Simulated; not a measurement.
Strain and the gap of BeTe (zincblende)

BeTe (zincblende), relaxed with r2SCAN in a PAW code. Space group F-43m (No. 216), cubic; conventional cell a = 5.657 Å, 22.63 Å³ an atom. Around Be lie 4 Te at 2.45 Å; around Te lie 4 Be at 2.45 Å.

The axes x, y and z are those of this cell:
```
Be Te
1.0
     0.00000    2.82862    2.82862
     2.82862    0.00000    2.82862
     2.82862    2.82862    0.00000
Be Te
1 1
Direct
  0.00000 0.00000 0.00000
  0.25000 0.25000 0.25000
```

Unstrained: With PBE the valence top lies at Γ and the conduction bottom at X, 2.020 eV higher; the smallest vertical gap, at Γ, is 3.639 eV. r2SCAN gives an indirect gap of 2.375 eV, from Γ to X; the least direct gap is 4.040 eV at Γ. With HSE06 the valence top lies at Γ and the conduction bottom at X, 2.695 eV higher; the smallest vertical gap, at Γ, is 4.482 eV. Meshes: PBE 8×8×8, r2SCAN 8×8×8, HSE06 6×6×6. Strains are changes of length per length, and xy shears are angles. After each strain the atoms were relaxed again with r2SCAN within the symmetry that the strain leaves, so tilts or polar shifts that break it weren't tested; points keep the names that they have in the unstrained zone. (Simulation; spin polarisation is off.)

Changes of the least gap in eV (an overlap counts as a negative gap):
```json
{"strain": "xy shear, engineering strain (angle) +5.11 %", "volume change (%)": "-0.1", "space group": "Imm2", "PBE": "-0.338", "r2SCAN": "-0.371", "HSE06": "-0.355", "energy rise, r2SCAN (meV/atom)": "9.7"}
{"strain": "epitaxial -2.15 % in the xy plane, free normal strain +1.59 %", "volume change (%)": "-2.7", "space group": "I-4m2", "PBE": "-0.224", "r2SCAN": "-0.231", "HSE06": "-0.235", "energy rise, r2SCAN (meV/atom)": "7.6"}
{"strain": "uniaxial +4.95 % along [111]", "volume change (%)": "+5.0", "space group": "R3m", "PBE": "-0.044", "r2SCAN": "-0.059", "HSE06": "-0.046", "energy rise, r2SCAN (meV/atom)": "20.4"}
```

Xy shear, engineering strain (angle) +5.11 %. HSE06: the gap goes from 2.695 to 2.340 eV (-0.355 eV); with r2SCAN the top three valence levels at Γ, degenerate before, become 1+1+1 from the top over 400 meV. Stress change with r2SCAN, compression positive: xx +0.17, yy +0.17, zz -0.03, xy -2.69 GPa.

Epitaxial -2.15 % in the xy plane, free normal strain +1.59 %. HSE06: the gap goes from 2.695 to 2.460 eV (-0.235 eV); with r2SCAN the top three valence levels at Γ, degenerate before, become 2+1 from the top over 228 meV. Stress change with r2SCAN, compression positive: xx +2.59, yy +2.59, zz 0.00 GPa.

Uniaxial +4.95 % along [111], other directions held. HSE06: the gap goes from 2.695 to 2.649 eV (-0.046 eV); with r2SCAN the top three valence levels at Γ, degenerate before, become 2+1 from the top over 327 meV. Stress change with r2SCAN, compression positive: xx -2.50, yy -2.50, zz -2.50, xy -1.52, xz -1.52, yz -1.52 GPa.

Spin-orbit coupling is left out, which matters wherever the heavy atoms make up the band edges.

The meshes of the hybrids are coarse, so their gaps aren't converged to the digits shown.

The splittings at Γ are without spin-orbit coupling, which regroups them where it is of like size or larger.

Wall-clock times with 2 atoms in the input: PBE single point (4 runs), 1.4 to 2.1 s each; r2SCAN single point (4 runs), 2.4 to 4 s each; HSE06 single point (4 runs), 31 to 55 s each. They ran on 4 threads of Arm Neoverse N1 or Arm Neoverse V1. Launch command of the longest: `dft run input.yaml --threads 4 --pin off --max-ram 4608MiB --backend cpu --events-out ev --progress --plain --runs-dir out`. This isn't a like-for-like benchmark. The hosts were shared, so the times are rough. The program was a development build.
